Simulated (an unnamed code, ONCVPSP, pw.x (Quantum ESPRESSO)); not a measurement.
From atom to crystal: ONCV potential for cobalt (Co)

- Element: cobalt (Co)
- Generator: ONCVPSP 4.0.1.1 (patched build)
- Type: optimised norm-conserving Vanderbilt (ONCV)
- Functional: PBE
- Relativity: scalar-relativistic
- Frozen core: [Ne]
- Valence charge: 17
- Reference configuration: 3s2 3p6 3d7 4s2
- Partial waves: 3s+4s: rc 1.55 bohr, ncon 3, nbas 7, qcut 7.2 1/bohr, 2 projectors; 3p: rc 1.30 bohr, ncon 4, nbas 8, qcut 9.2 1/bohr, 1 projector; 3d: rc 1.35 bohr, ncon 4, nbas 9, qcut 11.3 1/bohr, 1 projector
- Local potential: polynomial inside 1.15 bohr (lpopt 5, dvloc0 3 Ha)
- Core correction: Teter function, fcfact 4.5, rcfact 1.15

Crystal test: fcc Co in pw.x 7.5, no spin, 16³ k-points, Fermi–Dirac smearing 0.01 Ry, cutoffs 135/540 Ry. The reference is all-electron LAPW (unnamed code) with the same functional, mesh and smearing; V0 and B0 come from Birch–Murnaghan fits to the pressures at five volumes. Errors are pseudo minus all-electron; Δ is the rms difference of the E(V) curves that follow from these fits, minima aligned, over ±6 % about the mean V0. Mesh and smearing are coarse, so the numbers serve the comparison and aren't converged zero-temperature values; the lattice is a test structure that the element need not adopt. Spin polarisation and strong correlation are left out, which matters for this element.

All-electron: a0 = 3.461 Å (V0 = 10.36 Å³/atom), B0 = 248.3 GPa.

Q: How far does the potential miss the all-electron equation of state?

A: mean pressure error (GPa): +3.14; a0 (Å): 3.475; a0 error (%): +0.42; B0 error (%): -2.4; Δ (meV/atom): 7.0.

```json
{"V (Å³/atom)": "9.863", "P all-electron (GPa)": "13.76", "P pseudo (GPa)": "17.41"}
{"V (Å³/atom)": "10.122", "P all-electron (GPa)": "6.11", "P pseudo (GPa)": "9.47"}
{"V (Å³/atom)": "10.382", "P all-electron (GPa)": "-0.50", "P pseudo (GPa)": "2.59"}
{"V (Å³/atom)": "10.642", "P all-electron (GPa)": "-6.23", "P pseudo (GPa)": "-3.35"}
{"V (Å³/atom)": "10.901", "P all-electron (GPa)": "-11.17", "P pseudo (GPa)": "-8.45"}
```

Q: At the middle volume, how do free energy and pressure move when the wave cutoff is lowered (ecutrho kept at four times it)?

A:

```csv
cutoff (Ry),shift of F (meV/atom),shift of P (GPa)
61,+27439.2,-1380.35
81,+3916.8,-370.54
108,+83.3,-17.07
```

The run at the middle volume (145 k-points, 7 iterations) took about 18 s on one core of a shared host (AMD EPYC 9R45 96-Core Processor, 96 threads, 376 GiB, load 33).
